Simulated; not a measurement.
## Lu16CN16: frames of a relaxation, C_i, charge +0, atoms relaxed at the host's cell

All numbers are calculated (PBEsol, no spin polarisation, no spin-orbit coupling; PAW set soft_2, 420 eV, k-mesh 3×3×3), not measured.

Positions in Å and forces in eV/Å; free energies count from the last frame.

```
33
Lattice="-4.702 -4.702 4.702 4.702 -4.702 -4.702 4.702 4.702 4.702" Properties=species:S:1:pos:R:3:forces:R:3 pbc="T T T" step=1 dE=4.231eV
Lu    4.702   -2.351    0.000    0.045   -0.050    0.390
Lu    7.053    0.000    0.000   -0.096   -0.132   -0.064
Lu    2.351   -2.351    2.351   -0.060   -0.654    0.132
Lu    4.702    0.000    2.351    0.842   -0.086    0.267
Lu    2.351   -2.351   -2.351   -0.563    0.130    0.119
Lu    0.002   -7.068    0.062   -1.457    1.980   -3.353
Lu    2.351   -4.702    0.000    0.018   -0.250    0.045
Lu    2.345    2.309    2.308    3.332    4.062    2.515
Lu    0.000   -2.351    4.702   -0.095    0.084   -0.007
Lu    2.351    0.000    4.702   -0.069    0.052    0.606
Lu    0.000   -2.351    0.000   -0.083   -0.020    0.013
Lu    2.385    0.033    0.097    1.532   -1.889   -3.789
Lu    0.000   -4.702    2.351    0.002    0.684   -0.018
Lu    0.000    0.000    7.053    0.067    0.003   -0.058
Lu   -2.351   -2.351    2.351   -0.027   -0.140    0.291
Lu   -0.034   -0.029    2.386   -3.020   -2.802    2.081
N     2.351    2.351    4.702   -0.082   -0.070   -0.140
N    -0.036    0.016   -0.041   -0.292   -0.828   -0.439
N     4.702   -2.351    2.351   -0.142    0.154   -0.236
N     2.351   -4.702   -2.351   -0.442    0.194   -0.118
N     4.677   -2.284   -2.439    0.148   -0.474    1.323
N    -2.319   -2.364    4.670    1.401    1.793   -1.521
N     0.000    0.000    4.702    0.124    0.222    0.164
N     4.702    2.351    2.351    0.086   -0.169   -0.083
N     2.351   -2.351    4.702    0.082    0.112   -0.080
N     0.000   -4.702    0.000   -0.104    0.041   -0.091
N     2.351   -2.351    0.000    0.160    0.125    0.022
N     4.702    0.000    0.000   -0.055   -0.089    0.112
N     2.351   -4.702    2.351   -0.119    0.159   -0.104
N    -2.351   -4.702    2.351    0.060   -0.056   -0.100
N     0.000   -2.351    2.351    0.218   -0.230   -0.196
N     2.332    0.011    2.354    0.153   -0.145    0.247
C     1.138    1.125    1.299   -1.564   -1.712    2.069
```

```
33
Lattice="-4.702 -4.702 4.702 4.702 -4.702 -4.702 4.702 4.702 4.702" Properties=species:S:1:pos:R:3:forces:R:3 pbc="T T T" step=3 dE=1.087eV
Lu    4.714   -2.369    0.038   -0.025    0.210   -0.481
Lu    7.037    0.014    0.010    0.360   -0.031   -0.155
Lu    2.331   -2.334    2.318    0.029   -0.154    0.328
Lu    4.685    0.025    2.324    0.304   -0.095    0.248
Lu    2.375   -2.369   -2.377   -0.337    0.097    0.254
Lu    0.025   -7.054   -0.037    0.205   -0.298    0.082
Lu    2.336   -4.677    0.017   -0.178   -0.107   -0.068
Lu    2.529    2.534    2.376   -0.491   -0.434   -0.074
Lu    0.030   -2.372    4.720   -0.030   -0.009   -0.079
Lu    2.333    0.028    4.732    0.096   -0.223   -0.380
Lu    0.010   -2.378    0.011    0.050    0.593   -0.208
Lu    2.381    0.032   -0.071   -0.456    0.005    0.188
Lu    0.024   -4.720    2.315   -0.006    0.286    0.294
Lu    0.020    0.029    7.047    0.122   -0.008    0.483
Lu   -2.373   -2.376    2.344   -0.171   -0.025    0.132
Lu   -0.268   -0.248    2.511    0.499    0.404   -0.549
N     2.360    2.370    4.693   -0.009   -0.111   -0.041
N    -0.082   -0.090   -0.076   -0.452   -0.320   -0.581
N     4.677   -2.319    2.329    0.037   -0.100    0.061
N     2.218   -4.704   -2.354    0.478    0.196   -0.238
N     4.770   -2.411   -2.330    0.925   -1.208   -0.463
N    -2.189   -2.195    4.555   -0.380   -0.371    0.243
N    -0.005   -0.002    4.751    0.030    0.062   -0.140
N     4.782    2.368    2.356   -0.298   -0.222   -0.327
N     2.383   -2.321    4.661    0.015   -0.102    0.202
N    -0.021   -4.713   -0.039    0.052   -0.044    0.247
N     2.372   -2.322   -0.037   -0.020    0.025    0.165
N     4.695   -0.023   -0.033   -0.105    0.174    0.156
N     2.358   -4.617    2.351   -0.161   -0.281   -0.283
N    -2.331   -4.723    2.331    0.023    0.095   -0.067
N     0.001   -2.454    2.342    0.107    0.169   -0.182
N     2.247    0.089    2.356   -1.500    1.239   -0.675
C     1.085    1.033    1.578    1.290    0.591    1.908
```

```
33
Lattice="-4.702 -4.702 4.702 4.702 -4.702 -4.702 4.702 4.702 4.702" Properties=species:S:1:pos:R:3:forces:R:3 pbc="T T T" step=8 dE=0.000eV
Lu    4.705   -2.357    0.012   -0.001    0.003   -0.005
Lu    7.041    0.018    0.001   -0.001    0.000    0.001
Lu    2.338   -2.368    2.340   -0.001    0.001    0.001
Lu    4.715    0.010    2.340   -0.001    0.000    0.001
Lu    2.332   -2.362   -2.362    0.000   -0.001    0.001
Lu    0.050   -7.106   -0.018    0.000   -0.001   -0.003
Lu    2.329   -4.694    0.001   -0.001    0.001    0.001
Lu    2.588    2.590    2.420    0.002    0.002    0.000
Lu    0.006   -2.370    4.703    0.001   -0.002    0.000
Lu    2.343    0.005    4.714    0.002    0.001   -0.005
Lu    0.016   -2.360    0.001    0.002   -0.001   -0.001
Lu    2.295    0.052   -0.018   -0.001    0.000    0.001
Lu    0.008   -4.686    2.340    0.001    0.000    0.001
Lu    0.036    0.038    7.042    0.001    0.000    0.003
Lu   -2.392   -2.390    2.341    0.000   -0.001   -0.003
Lu   -0.243   -0.240    2.420    0.000   -0.001    0.001
N     2.362    2.364    4.696    0.001    0.001   -0.002
N    -0.105   -0.103   -0.120   -0.001   -0.001    0.000
N     4.676   -2.329    2.322   -0.001    0.000    0.001
N     2.256   -4.696   -2.381    0.001    0.000   -0.001
N     4.939   -2.592   -2.341    0.001    0.002    0.003
N    -2.251   -2.249    4.581   -0.001   -0.001    0.003
N    -0.017   -0.015    4.696    0.000   -0.001    0.000
N     4.791    2.344    2.321    0.000    0.001    0.000
N     2.379   -2.340    4.679   -0.002    0.000    0.000
N    -0.015   -4.733   -0.023    0.000    0.001    0.001
N     2.360   -2.321   -0.023    0.000   -0.002    0.000
N     4.668   -0.013   -0.023    0.001    0.000    0.000
N     2.342   -4.610    2.321    0.000   -0.001    0.000
N    -2.331   -4.725    2.323   -0.002    0.000    0.000
N     0.004   -2.444    2.321    0.000    0.000    0.000
N     2.108    0.239    2.361    0.001    0.000    0.000
C     1.173    1.174    1.728    0.000    0.000    0.002
```

Caveats: a carrier lies in a band of the host or at its edge, so the energy may hold band filling.

Wall time of the runs: PBEsol cell relaxation (2 runs, 2 atoms), 1.8 to 2.5 s each; PBEsol single point (32 atoms), 11 s; PBEsol relaxation (33 atoms), 13 min. They ran on 8 threads of Arm Neoverse V1. Launch command: `dft run input.yaml --threads 8 --pin off --max-ram 14336MiB --backend cpu --events-out ev --progress --plain --runs-dir out`. The times give a sense of scale, and aren't a controlled comparison. The machines were shared with other jobs. The program was a development build.
